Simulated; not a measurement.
## Relaxing Cd₂Hg

Level of theory: DFT PBE, scalar-relativistic, plane waves, PAW.

The start puts Cd₂Hg on the CaCl2 structure type (Pnnm, No. 58), with Hg in place of Ca, Cd in place of Cl, at a guessed volume.

Input of the last, converged step (default PAW datasets):

```yaml
crystal:
  lattice:
    - [-2.3186157432, 2.4494886083, 3.4861541328]
    - [2.3186157432, -2.4494886083, 3.4861541328]
    - [2.3186157432, 2.4494886083, -3.4861541328]
  atoms:
    - { symbol: Cd, position: [0.7384800925, 0.2384800925, 0.5] }
    - { symbol: Cd, position: [0.2615199075, 0.7615199075, 0.5] }
    - { symbol: Hg, position: [0.0, 0.0, 0.0] }
basis:
  ecutwfc: 420
kpoints:
  mp_grid: { grid: [14, 14, 14] }
hamiltonian:
  xc: pbe
scf:
  occupations: { method: gaussian, width: 0.1 }
output:
  forces: true
  stress: true
  eigenvalues: true
relax:
  adjacent_minimum: "off"
  f_tol: 0.01
  max_steps: 80
  cell: { stress_tol: 0.05 }
```

Launched as:

```bash
dft run input.yaml --threads 1 --pin off --max-ram 2560MiB --backend cpu --events-out ev --progress --plain --runs-dir out
```

The run took 3.3 min on 1 thread of Arm Neoverse V1 (shared host), peak memory 1 GiB.

The program printed at the end:

```
SCF converged after 6 iterations
Free energy (F): -30322.264071 eV
Harris-Foulkes:  -30322.264071 eV  (|F-HF|=0.00e0)
Internal energy: -30322.257464 eV  (E = F + TS)
E sigma→0 (E₀):  -30322.260768 eV
Entropy (-TS):   -0.006607 eV (-2.202 meV/atom)
Fermi energy:    11.718592 eV
--- Per-component energies (eV) ---
  E_band       = -1350.739615
  E_kinetic    = 1612.761623
  E_local      = -9726.803825  (includes V_loc(G=0)·N_el)
  E_nonlocal   = 135.249251
  E_hartree    = 4426.422644
  E_xc         = -574.336222
  E_vxc        = -706.138478  (∫ρ·V_xc dr)
  E_paw        = -18108.610345  (= ΣΔE_a)
  E_vpaw       = -1518.654599  (= ΣTr[D̂ρ^β])
  E_aug_tail   = 0.000980  (compensation charges beyond the density's cutoff)
  E_ewald      = -8086.941571
  E_smearing   = -0.006607  (= −TS)
  E_closure    = 0.000000  (closes the sum)
  Σ components = -30322.264071   (vs F -30322.264071, Δ=0.00e0)
--- Forces (eV/Å), atoms counted from 1 ---
  atom   1  Cd     0.00000000     0.00000000    -0.00219937
  atom   2  Cd     0.00000000     0.00000000     0.00219937
  atom   3  Hg     0.00000000     0.00000000     0.00000000
  max |Σ_I F_I| component: 0.00e0 eV/Å
--- Stress (GPa, compression-positive) ---
       -0.001731       0.000000       0.000000
        0.000000      -0.023646       0.000000
        0.000000       0.000000       0.027329
  P = ⅓ Tr σ = 0.0007 GPa (0.007 kbar)
--- Relaxed structure (2 steps of the walk, 2 accepted, 1 SCFs on fresh bases) ---
  F+E_penalty+E_count = -30322.26407106 eV   max|allowed force component| = 2.199e-3 eV/Å   (the final SCF, on the basis selected at the relaxed cell)
  cell:  # Å, volume = 79.2791 Å³
    - [-2.319986, 2.448524, 3.489066]
    - [2.319986, -2.448524, 3.489066]
    - [2.319986, 2.448524, -3.489066]
  atoms:
    - { symbol: Cd, position: [0.738174, 0.238174, 0.500000] }
    - { symbol: Cd, position: [0.261826, 0.761826, 0.5] }
    - { symbol: Hg, position: [0.000000, 0.000000, 0.000000] }
```

Absolute energies hang on the potentials; compare differences alone.

The result has space group Immm (No. 71). Around Cd lie 4 Hg at 2.95–2.96 Å, 5 Cd at 3.32–3.38 Å and 1 Cd at 3.65 Å; around Hg lie 8 Cd at 2.95–2.96 Å.

Against the elements it lies at 0.03 eV/atom. The zero of energy is the elements' standard structures at the same level; no fitted shifts are applied.

For metals, differences of a few meV/atom aren't resolved. Spin–orbit coupling is left out.

Symmetry constrained the relaxation, so the result can be a saddle point.